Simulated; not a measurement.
**K₂PtCl₄ in 3 trial structures**

K₂PtCl₄ was placed in 3 structures, borrowed from other compounds or built from prototypes, and relaxed with PBEsol and then r2SCAN+rVV10, symmetry kept. Energies are static, from a final single point; gaps are the least over its mesh and special points. Simulated, non-magnetic, generated structures, which need not be known phases.

| start | ends in | volume (Å³/atom) | energy, r2SCAN+rVV10 (meV/atom) | gap, r2SCAN+rVV10 (eV) | shaken (PBEsol) |
| --- | --- | --- | --- | --- | --- |
| Cu2HgI4 type (No. 121) | I4/mmm | 27.99 | 4 | 2.29 | returns (7 atoms) |
| Cu2HgI4 type (No. 111) | P4/mmm | 27.95 | 0 | 2.07 | returns (7 atoms) |
| Li2VF4 type (No. 139) | I4/mmm | 27.89 | 281 | metal | falls 271 meV |

Energies count from the lowest cell; the last column tells what a randomly displaced small cell does when relaxed without symmetry, which tests only the distortions that fit it.

The two lowest cells, from Cu2HgI4 type (No. 111) and Cu2HgI4 type (No. 121), differ by 4 meV an atom, too little for a functional to decide. Other structures, not tried here, could lie lower.

The falls are PBEsol's, in meV an atom on the shaken cell's own mesh; a cell that falls isn't a minimum, and its place in the table may change once it distorts.

The cells in order of energy (the first three):
- Cu2HgI4 type (No. 111): P4/mmm, 27.95 Å³ an atom. K is surrounded by 8 Cl at 3.19 Å; Pt is surrounded by 4 Cl at 2.31 Å; Cl is surrounded by 1 Pt at 2.31 Å and 4 K at 3.19 Å.
- Cu2HgI4 type (No. 121): I4/mmm, 27.99 Å³ an atom. K has 8 Cl at 3.19 Å; Pt has 4 Cl at 2.31 Å; Cl has 1 Pt at 2.31 Å and 4 K at 3.19 Å.
- Li2VF4 type (No. 139): I4/mmm, 27.89 Å³ an atom. K has 6 Cl at 2.92–3.09 Å; Pt has 6 Cl at 2.30–2.81 Å; Cl has 1 Pt at 2.30 Å and 4 K at 2.92 Å; Cl has 2 Pt at 2.81 Å and 2 K at 3.09 Å.

The lowest symmetric cell:
```yaml
crystal:
  lattice:
    - [6.95020, 0.00000, 0.00000]
    - [0.00000, 6.95020, 0.00000]
    - [0.00000, 0.00000, 4.05002]
  atoms:
    - { symbol: K, position: [0.00000, 0.50000, 0.50000] }
    - { symbol: K, position: [0.50000, 0.00000, 0.50000] }
    - { symbol: Pt, position: [0.00000, 0.00000, 0.00000] }
    - { symbol: Cl, position: [0.23534, 0.23534, 0.00000] }
    - { symbol: Cl, position: [0.76466, 0.76466, 0.00000] }
    - { symbol: Cl, position: [0.23534, 0.76466, 0.00000] }
    - { symbol: Cl, position: [0.76466, 0.23534, 0.00000] }
```

Spin-orbit coupling is left out, which matters wherever the heavy atoms make up the band edges.

Wall-clock times with 7 atoms in the input: r2SCAN+rVV10 single point (3 runs), 15 to 22 s each; PBEsol relaxation (6 runs), 29 s to 2.1 min each; r2SCAN+rVV10 relaxation (3 runs), 49 to 61 s each. They ran on 4 threads of Arm Neoverse V1. Launch command: `dft run input.yaml --threads 4 --pin off --max-ram 4608MiB --backend cpu --events-out ev --progress --plain --runs-dir out`. This isn't a like-for-like benchmark. The hosts were shared, so the times are rough. The program was a development build.
